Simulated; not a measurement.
**Structure search: one InGaSe candidate**

Method: DFT PBE, scalar-relativistic, plane waves, PAW. Cutoff 420 eV, Gaussian smearing, Γ-centred meshes. Cell and atoms relax first on a coarse mesh, the cell is then made exact in the group found at 0.06 to 0.08 Å, and last on a converged mesh; the steps can't lower the symmetry of their start. No spin polarisation.

The cell of InGaSe is invented: species swapped into a database cell of TaSeS (P3m1, No. 156), with Ga on the Ta sites and In on the S sites. Lengths were set from tabulated atomic sizes, so they are only a guess.

```
In Ga Se
1.0
     3.49382    0.00000    0.00000
    -1.74691    3.02574    0.00000
     0.00000    0.00000    6.51271
In Ga Se
1 1 1
Direct
  0.33333 0.66667 0.24550
  0.00000 0.00000 0.01060
  0.66667 0.33333 0.74391
```

Formation energies are uncorrected and refer to the elements' standard structures at the same level.

**Question.** What does it relax into?

**Answer.** The symmetry stays P3m1 (No. 156). The volume per atom grows by 10.9 %, from 22.9 to 25.4 Å³. The shortest distance goes from 2.53 Å (In–Ga) to 2.77 Å (Ga–Se). The ratio c/a of the conventional cell changes by a factor of 0.71. Conventional cell: a = 4.058 Å, c = 5.354 Å. Around In lie 3 Se at 3.01 Å and 3 Ga at 3.08 Å; Ga is surrounded by 3 Se at 2.77 Å and 3 In at 3.08 Å; Se is surrounded by 3 Ga at 2.77 Å and 3 In at 3.01 Å.

```xyz
3
Lattice="4.0576 0.0000 0.0000 -2.0288 3.5139 0.0000 0.0000 0.0000 5.3536" Properties=species:S:1:pos:R:3 pbc="T T T"
In    0.0000    2.3426    1.8200
Ga    0.0000    0.0000    5.1784
Se    2.0288    1.1713    3.7089
```

**Question.** How does it come out in energy, and is it a metal?

**Answer.**

* Energy over the elements: −0.28 eV/atom
* Gap on the 12×12×8 mesh of the 3-atom cell: 0 eV (a metal)

Whether it is stable depends on the other phases of the system, which aren't compared here.

The last run used Gaussian smearing of 0.10 eV. The reference form of Se is held partly by dispersion forces, which this level lacks. Symmetry constrained the relaxation, so the result can be a saddle point.

Time and hardware: 3 of the runs behind this (PBE cell relaxation; inputs of 3 atoms) took 20 s to 2.4 min of wall time each, on one thread of Intel Xeon Platinum 8375C (Ice Lake). Launch command: `dft run input.yaml --threads 1 --pin off --max-ram 2560MiB --backend cpu --events-out ev --progress --plain --runs-dir out`. The hosts were shared with other jobs. The program was a development build.
